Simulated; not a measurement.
A frame of MgCl2 from dynamics at 1600 K, with the forces (eV/Å) computed on a k mesh in the last three columns. Method: DFT PBE, scalar-relativistic, plane waves, PAW.

Plane waves to 420 eV, a k mesh through Γ of 3×3×3 on the computed 18-atom cell and Fermi–Dirac smearing (0.14 eV); no spin polarisation.

```xyz
18
Lattice="7.689 -0.178 0.043 -0.178 7.766 -0.139 0.043 -0.139 7.844" Properties=species:S:1:pos:R:3:forces:R:3 pbc="T T T"
Mg    3.728    6.028    5.441    0.360   -0.260    0.610
Mg    1.794    4.930    2.442   -0.990    1.110   -0.110
Mg    0.066    0.782    0.979    0.260   -0.730    0.500
Mg    1.771    2.522    5.119    0.090    0.510    0.830
Mg    6.434    4.404    0.291    0.010    0.790   -2.820
Mg    4.228    1.531    3.371    0.680   -0.810    0.590
Cl    0.284    6.342    7.138   -1.170    0.060    1.110
Cl    2.106    7.389    1.759   -0.280   -0.700    0.340
Cl    5.236    7.343    4.307    0.560   -0.580    0.090
Cl    4.667    3.200    5.162   -0.690   -0.150   -0.650
Cl    1.542    5.021    4.895    0.580   -0.640   -0.840
Cl    3.047    3.093    2.023    0.100   -0.080   -0.310
Cl    0.122    2.417    7.198    0.240    0.360   -0.230
Cl    5.406    0.642    1.494    0.470    0.220   -0.720
Cl    6.861    4.110    2.314    0.950    0.530    2.060
Cl    4.333    5.050    7.677   -0.350    0.580   -0.300
Cl    2.651    0.395    5.333   -0.220    0.190    0.400
Cl    0.357    1.825    3.544   -0.590   -0.410   -0.570
```

Static pressure 1.2 GPa (no kinetic part), a gap on the mesh of 3.32 eV.

Counting as bonded all pairs within 1.2 times the summed covalent radii, but none from a metal cation to another cation:

```
atom → neighbour mean count mean length (Å) spread (Å)
         Cl → Mg        2.17             2.48        0.17
         Mg → Cl        4.33             2.48        0.17
```

Angles between all pairs of such bonds at an atom (mean ± spread): 116 ± 22° at Cl, 107 ± 23° at Mg.

An odd mesh misses points on the zone edge, so a gap read on it can be too wide.

Cost: 1 run of about 1.3 core-minutes, on Arm Neoverse V2 (shared hosts).